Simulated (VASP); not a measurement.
Runs of VASP 6.6.1 on GaBi. Symmetry: F-43m, No. 216, cubic system. Conventional cell: a = 6.331 Å, b = 6.331 Å, c = 6.331 Å, α = 90.00°, β = 90.00°, γ = 90.00°. Ga (site symmetry -43m) has 4 Bi at 2.74 Å as nearest neighbours. Bi (site symmetry -43m) is surrounded by 4 Ga at 2.74 Å. The cell was built by a generator and needn't be a form met in nature.

| task | level | potentials or basis | spin | cell | k mesh | cutoff (eV) | pressure (GPa) |
| --- | --- | --- | --- | --- | --- | --- | --- |
| relaxation of cell and atoms | PBEsol | VASP PAW PBE potentials, release 64 (Ga_d, Bi_d) | off | relaxed | 10 × 10 × 10 | 600 | 0.0 |
| band structure | PBEsol | VASP PAW PBE potentials, release 64 (Ga_d, Bi_d) | SOC, no magnetisation | F-43m, 31.75 Å³/atom | 6 × 6 × 6 | 520 | 0.7 |
| band structure | PBEsol | VASP PAW PBE potentials, release 64 (Ga_d, Bi_d) | off | F-43m, 31.75 Å³/atom | 10 × 10 × 10 | 520 | 0.0 |
| band structure | LDA | VASP PAW LDA potentials, release 64 (Ga_d, Bi_d) | off | F-43m, 31.75 Å³/atom | 10 × 10 × 10 | 520 | (a) |

Alike in all rows: smearing gaussian 0.03 eV.

Problem. Fill in the values left out.

Solution. (a) -1.3.

Caveats: the PAW data sets were made with another functional, which shifts forces and pressure a little (some runs).

Wall time of the runs with 2 atoms in the input: PBEsol cell relaxation, 85 s; LDA band structure, 3 min; PBEsol band structure, 3.1 min; PBEsol band structure with spin-orbit coupling, 14 min. They ran on one MPI rank of Intel Xeon Platinum 8259CL (Skylake/Cascade Lake). The times give a sense of scale, and aren't a controlled comparison. The hosts were shared with other jobs.
